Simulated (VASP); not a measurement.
# CuO (Pm-3m) in VASP: notebook, part 2 of 2

VASP 6.6.1.

**3. Relaxation of cell and atoms, MS2**

INCAR

```
SYSTEM = CuO
PREC = Accurate
ENCUT = 600
EDIFF = 1E-6
ISMEAR = 0
SIGMA = 0.05
LREAL = .False.
LASPH = .True.
NELM = 80
ALGO = Normal
ISIF = 3
LWAVE = .False.
LCHARG = .False.
METAGGA = MS2
LMIXTAU = .True.
IBRION = 2
NSW = 40
EDIFFG = -0.01
```

KPOINTS

```
regular mesh
0
Gamma
  10 10 10
  0 0 0
```

POSCAR

```
CuO
1.0
    2.5525506100      0.0000000000      0.0000000000
    0.0000000000      2.5525506100      0.0000000000
    0.0000000000      0.0000000000      2.5525506100
Cu O
1 1
Direct
    0.0000000000      0.0000000000      0.0000000000
    0.5000000000      0.5000000000      0.5000000000
```

Potentials or basis: VASP PAW PBE potentials, release 64 (Cu, O).

Started as:

```
> cat potpaw_PBE.64/Cu/POTCAR potpaw_PBE.64/O/POTCAR > POTCAR
> mpirun -np 1 vasp_std > vasp.out
```

OUTCAR:

```text
SYSTEM = CuO
   PREC = Accurate
   ENCUT = 600
   EDIFF = 1E-6
   ISMEAR = 0
   LREAL = .False.
   LASPH = .True.
   NELM = 80
   ISIF = 3
   METAGGA = MS2
   IBRION = 2
   NSW = 40
   EDIFFG = -0.01

 ion  position               nearest neighbor table
   1  0.000  0.000  0.000-   2 2.21   2 2.21   2 2.21   2 2.21   2 2.21   2 2.21   2 2.21   2 2.21

   2  0.500  0.500  0.500-   1 2.21   1 2.21   1 2.21   1 2.21   1 2.21   1 2.21   1 2.21   1 2.21

  LATTYP: Found a simple cubic cell.
 ALAT       =     2.5525506100

  Lattice vectors:

 A1 = (   2.5525506100,   0.0000000000,   0.0000000000)
 A2 = (   0.0000000000,   2.5525506100,   0.0000000000)
 A3 = (   0.0000000000,   0.0000000000,   2.5525506100)

Analysis of symmetry for initial positions (statically):
=====================================================================
 Subroutine PRICEL returns:
 Original cell was already a primitive cell.

 Routine SETGRP: Setting up the symmetry group for a
 simple cubic supercell.

 Subroutine GETGRP returns: Found 48 space group operations
 (whereof 48 operations were pure point group operations)
 out of a pool of 48 trial point group operations.

The static configuration has the point symmetry O_h .
[... 270 lines left out ...]

 number of electron      16.9999989 magnetization

 Free energy of the ion-electron system (eV)
  ---------------------------------------------------
  ext. energy  EPLUGINS =         0.00000000
  ---------------------------------------------------
  free energy    TOTEN  =       -12.63858291 eV

  energy without entropy =      -12.63556424  energy(sigma->0) =      -12.63707357

 E-fermi :   6.8265     XC(G=0): -14.0768

 val. band max:        6.8065035965   @ k =   0.5000   0.1000   0.0000
 cond. band min:       6.8495043581   @ k =   0.5000   0.4000   0.2000
 fundamental gap:      0.0430007616
 Fermi energy:         6.8264532442

 k-point     1 :       0.0000    0.0000    0.0000
  band No.  band energies     occupation
      1     -14.0573      2.00000
      2       3.2577      2.00000
      3       3.2577      2.00000
      4       4.7953      2.00000
      5       4.7953      2.00000
      6       4.7953      2.00000
      7       5.2071      2.00000
      8       5.2071      2.00000
      9       5.2071      2.00000
     10       7.7518      0.00000
     11      23.0659      0.00000
     12      23.0659      0.00000
[... 331 lines left out ...]
 k-point    24 :       0.3000    0.1000    0.1000
  band No.  band energies     occupation
      1     -13.1317      2.00000
      2       0.3153      2.00000
      3       3.0194      2.00000
      4       3.4203      2.00000
      5       3.7931      2.00000
      6       4.9447      2.00000
      7       5.1759      2.00000
      8       6.0581      2.00000
      9       6.7406      1.98478
     10      12.0908      0.00000
     11      18.7469      0.00000
     12      22.6630      0.00000

 [... further k-points ...]

------------------------ aborting loop because EDIFF is reached ----------------------------------------

  FORCE on cell =-STRESS in cart. coord.  units (eV):
  Direction    XX          YY          ZZ          XY          YZ          ZX
  --------------------------------------------------------------------------------------
  -------------------------------------------------------------------------------------
  Total       -0.0100123     -0.0100123     -0.0100123     -0.0000000     -0.0000000      0.0000000
  in kB       -0.9244065     -0.9244065     -0.9244065     -0.0000000     -0.0000000      0.0000000
  external PRESSURE =      -0.9244065 kB  Pullay stress =       0.0000000 kB
[... 17 lines left out ...]
  FREE ENERGIE OF THE ION-ELECTRON SYSTEM (eV)
  ---------------------------------------------------
  free  energy   TOTEN  =       -12.6385829108 eV

  energy  without entropy=      -12.6355642387  energy(sigma->0) =      -12.63707357

 reached required accuracy - stopping structural energy minimisation
```

OSZICAR:

```text
N       E                     dE             d eps       ncg     rms          rms(c)
DAV:   1     0.916711235388E+02    0.91671E+02   -0.91883E+03  1436   0.240E+03
DAV:   2    -0.186106219986E+02   -0.11028E+03   -0.10009E+03  1396   0.354E+02
DAV:   3    -0.268559155986E+02   -0.82453E+01   -0.74236E+01  1608   0.108E+02
[... 43 lines left out ...]
DAV:   4    -0.126384696350E+02    0.10208E-03   -0.34777E-04  1944   0.617E-01    0.438E-02
DAV:   5    -0.126386236934E+02   -0.15406E-03   -0.19032E-04  2004   0.325E-01    0.307E-02
DAV:   6    -0.126385842468E+02    0.39447E-04   -0.66192E-05  1976   0.166E-01    0.174E-03
DAV:   7    -0.126385880329E+02   -0.37860E-05   -0.36192E-06  1356   0.358E-02    0.234E-03
DAV:   8    -0.126385827964E+02    0.52365E-05   -0.14489E-07   672   0.206E-02    0.634E-04
DAV:   9    -0.126385829108E+02   -0.11443E-06   -0.49370E-08   672   0.760E-03
   4 F= -.12638583E+02 E0= -.12637074E+02  d E =-.204314E-01
```

CONTCAR:

```text
CuO
   1.00000000000000
     2.5889675382203796   -0.0000000000000000   -0.0000000000000000
     0.0000000000000000    2.5889675382203796    0.0000000000000000
    -0.0000000000000000   -0.0000000000000000    2.5889675382203796
  Cu              O
     1     1
Direct
     0.0000000000000000    0.0000000000000000    0.0000000000000000
     0.5000000000000000    0.5000000000000000    0.5000000000000000

  0.00000000E+00  0.00000000E+00  0.00000000E+00
  0.00000000E+00  0.00000000E+00  0.00000000E+00
```

It took 2.2 min on 1 thread of Intel Xeon Platinum 8259CL at 2.50GHz (Skylake/Cascade Lake), shared host; peak memory 0.14 GiB.

Results:

```
Free energy                            : -12.6386 eV
Relaxed volume                         : 8.68 Å³/atom
Relaxed cell                           : a = 2.589 Å, b = 2.589 Å, c = 2.589 Å, α = 90.00°, β = 90.00°, γ = 90.00°
Space group after relaxing (to 0.05 Å) : Pm-3m (No. 221)
Energy gained by relaxing              : 10.2 meV/atom
Ionic steps                            : 4
Pressure after relaxing                : -0.1 GPa
Band gap on the k mesh                 : none (metal or under the smearing width)
```

Step by step:
```tsv
step	energy change (eV)	largest force (eV/Å)	pressure (GPa)	volume (Å³)
1	0.0000	0.0000	8.19	16.63
2	-0.0186	0.0000	-3.21	17.68
3	-0.0206	0.0000	-0.68	17.42
4	-0.0204	0.0000	-0.09	17.35
```

Final structure:
```
CELL_PARAMETERS angstrom
2.58897 0.00000 0.00000
0.00000 2.58897 0.00000
0.00000 0.00000 2.58897
ATOMIC_POSITIONS crystal
Cu 0.00000 0.00000 0.00000
O 0.50000 0.50000 0.50000
```

Caveat: the PAW data sets were made with another functional, which shifts forces and pressure a little; an odd number of electrons without spin polarisation forces a metal; a magnetic or distorted state may lie lower; the run has no spin polarisation; semilocal functionals often make such compounds metallic where correlation or magnetic order opens a gap, which also shifts bond lengths.

**4. Relaxation of cell and atoms, r2SCAN+D3(BJ)**

INCAR

```
PREC     = Accurate       # precision mode
ENCUT    = 600            # plane-wave cutoff, eV
EDIFF    = 1E-7           # SCF threshold, eV
ISMEAR   = 0              # smearing method
SIGMA    = 0.05           # smearing width, eV
LREAL    = False          # projectors in reciprocal space
LASPH    = True           # aspherical terms in the spheres
NELM     = 60             # most SCF steps
ALGO     = Normal         # electronic algorithm
ISIF     = 3              # what is computed and relaxed
LWAVE    = False          # write WAVECAR
LCHARG   = False          # write CHGCAR
METAGGA  = R2SCAN         # meta-GGA
LMIXTAU  = True         
IVDW     = 12             # dispersion correction
VDW_S6   = 1.0          
VDW_S8   = 0.78981345   
VDW_A1   = 0.49484001   
VDW_A2   = 5.73083694   
IBRION   = 2              # ionic algorithm
NSW      = 40             # ionic steps
EDIFFG   = -0.01          # ionic threshold
```

KPOINTS

```
Automatic mesh
0
Gamma
  10 10 10
```

POSCAR is that of step 3.

Started as:

```
> cat potpaw_PBE.64/Cu/POTCAR potpaw_PBE.64/O/POTCAR > POTCAR
> mpirun -np 1 vasp_std > vasp.out
```

It took 2 min on 1 thread of Intel Xeon Platinum 8259CL at 2.50GHz (Skylake/Cascade Lake), shared host; peak memory 0.15 GiB.

It converged, with:

| Quantity | Value |
| --- | --- |
| Free energy | -17.2424 eV |
| Relaxed volume | 8.66 Å³/atom |
| Relaxed cell | a = 2.587 Å, b = 2.587 Å, c = 2.587 Å, α = 90.00°, β = 90.00°, γ = 90.00° |
| Space group after relaxing (to 0.05 Å) | Pm-3m (No. 221) |
| Energy gained by relaxing | 9.6 meV/atom |
| Ionic steps | 3 |
| Pressure after relaxing | 0.0 GPa |
| Band gap on the k mesh | none (metal or under the smearing width) |
| Dispersion energy per atom | -0.157 eV |

Step by step:
```
step  energy change (eV)  largest force (eV/Å)  pressure (GPa)  volume (Å³)
   1              0.0000                0.0000            9.29        16.63
   2             -0.0103                0.0000           -5.49        17.82
   3             -0.0192                0.0000           -0.02        17.32
```

Final structure:
```
CELL_PARAMETERS angstrom
2.58732 0.00000 0.00000
0.00000 2.58732 0.00000
0.00000 0.00000 2.58732
ATOMIC_POSITIONS crystal
Cu 0.00000 0.00000 0.00000
O 0.50000 0.50000 0.50000
```

Levels at points of the mesh, in eV from the Fermi level:
```tsv
k point	band 7	band 8	band 9	band 10	band 11	band 12
(0.00, 0.00, 0.00)	-1.69	-1.69	-1.69	1.62	16.86	16.86
(0.50, 0.00, 0.00)	-1.27	0.47	0.47	7.54	9.11	18.72
(0.50, 0.50, 0.00)	-2.16	-1.31	-1.00	6.01	12.76	12.76
(0.50, 0.50, 0.50)	0.36	0.36	0.36	7.83	7.83	7.83
```

Caveat: the PAW data sets were made with another functional, which shifts forces and pressure a little; an odd number of electrons without spin polarisation forces a metal; a magnetic or distorted state may lie lower; the run has no spin polarisation; semilocal functionals often make such compounds metallic where correlation or magnetic order opens a gap, which also shifts bond lengths; pairwise dispersion overbinds metals, which lowers pressure and volume.

**5. Summary**

| level | gap on the mesh (eV) | pressure (GPa) | relaxed volume (Å³/atom) |
| --- | --- | --- | --- |
| r2SCAN | none | 0.0 | 8.79 |
| MS2 | none | -0.1 | 8.68 |
| r2SCAN+D3(BJ) | none | 0.0 | 8.66 |

Alike in all rows: task relaxation of cell and atoms; potentials or basis VASP PAW PBE potentials, release 64 (Cu, O); no spin polarisation; cell relaxed; k mesh 10 × 10 × 10; cutoff (eV) 600; smearing gaussian 0.05 eV.

Caveats: the PAW data sets were made with another functional, which shifts forces and pressure a little; an odd number of electrons without spin polarisation forces a metal; a magnetic or distorted state may lie lower; the run has no spin polarisation; semilocal functionals often make such compounds metallic where correlation or magnetic order opens a gap, which also shifts bond lengths; pairwise dispersion overbinds metals, which lowers pressure and volume (some runs).

Absolute energies hang on the potentials; compare differences alone.
